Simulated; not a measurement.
Theory: DFT PBE, scalar-relativistic, plane waves, PAW. Several structures of AlTlS3 were relaxed, and the powder pattern of one of them was computed from 10° to 70° in 2θ (λ = 1.5406 Å; lines under 1 % are left out).

Cu Kα1 powder pattern (kinematic, no thermal factors).
| 2θ (°) | relative intensity |
| --- | --- |
| 18.60 | 55 |
| 26.43 | 100 |
| 32.52 | 79 |
| 37.72 | 56 |
| 42.38 | 32 |
| 46.65 | 46 |
| 54.41 | 38 |
| 58.01 | 17 |
| 61.48 | 21 |
| 64.83 | 31 |
| 68.10 | 13 |

Question: Which structure gives it?
A.

Space group P6_3/mmc (No. 194). a = 5.347 Å, b = 5.347 Å, c = 11.433 Å, α = 90.00°, β = 90.00°, γ = 120.00°
```
atom  site  symmetry       x       y       z
  Al    2d      -6m2  0.3333  0.6667  0.7500
  Tl    2a      -3m. 0.0000  0.0000  0.0000
   S    6h       mm2  0.1676  0.3353  0.2500
```

B.

Space group Pm-3m (No. 221). a = 4.766 Å, b = 4.766 Å, c = 4.766 Å, α = 90.00°, β = 90.00°, γ = 90.00°
| atom | site | symmetry | x | y | z |
| --- | --- | --- | --- | --- | --- |
| Al | 1b | m-3m | 0.5000 | 0.5000 | 0.5000 |
| Tl | 1a | m-3m | 0.0000 | 0.0000 | 0.0000 |
| S | 3c | 4/mm.m | 0.0000 | 0.5000 | 0.5000 |

C.

Space group Cm (No. 8). a = 6.488 Å, b = 3.742 Å, c = 10.250 Å, α = 90.00°, β = 102.54°, γ = 90.00°
```csv
atom,site,symmetry,x,y,z
Al,2a,m,0.3331,0.0000,0.8102
Tl,2a,m,0.8021,0.0000,0.2010
S,2a,m,0.2155,0.5000,0.9506
S,2a,m,0.9624,0.0000,0.7010
S,2a,m,0.6820,0.5000,0.3373
```

D.

Space group P3m1 (No. 156). a = 3.714 Å, b = 3.714 Å, c = 10.097 Å, α = 90.00°, β = 90.00°, γ = 120.00°
```tsv
atom	site	symmetry	x	y	z
Al	1a	3m.	0.0000	0.0000	0.1781
Tl	1c	3m.	0.6667	0.3333	0.8279
S	1b	3m.	0.3333	0.6667	0.0235
S	1c	3m.	0.6667	0.3333	0.2825
S	1a	3m.	0.0000	0.0000	0.6880
```

Answer: B. Its strongest line, at 2θ = 26.43°, has d = λ/(2 sin θ) = 3.370 Å and is the (1 1 0) reflection of the conventional Pm-3m cell with a = 4.766 Å. The others have their strongest lines at 24.7° (A); 17.7° (C); 33.0° (D).

The cells needn't be stable.
